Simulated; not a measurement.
Ta2Tl: rattling a relaxed structure

These are results of DFT PBE, scalar-relativistic, plane waves, PAW, not measurements. Cutoff 420 eV; k points 8×8×8 on the computed 6-atom cell (Γ-centred); Gaussian smearing, width 0.10 eV; no spin polarisation.

The cell below (6 atoms, Fd-3m (No. 227)) is relaxed within its symmetry. It is a trial structure, and others of Ta2Tl can lie lower.

```xyz
6
Lattice="0.0000 3.9812 3.9812 3.9812 0.0000 3.9812 3.9812 3.9812 0.0000" Properties=species:S:1:pos:R:3 pbc="T T T"
Ta    4.9765    4.9765    4.9765
Ta    4.9765    2.9859    2.9859
Ta    2.9859    2.9859    4.9765
Ta    2.9859    4.9765    2.9859
Tl    0.0000    0.0000    0.0000
Tl    1.9906    1.9906    1.9906
```

For the test it was strained at random by about 1.5 %, the atoms were moved at random (σ = 0.05 Å), and all was relaxed without symmetry on a coarse k mesh with 0.1 eV smearing.

For metals, differences of a few meV/atom aren't resolved. Spin–orbit coupling is left out.

Task: Is the structure stable against such a distortion?

Result: It returns to Fd-3m (No. 227), within 1 meV/atom of the start's energy. No instability shows in this cell, though one random start can't exclude a very soft mode.

Cost: 3 runs of about 4.6 core-minutes in all, on Intel Xeon Platinum 8375C (Ice Lake) (shared hosts).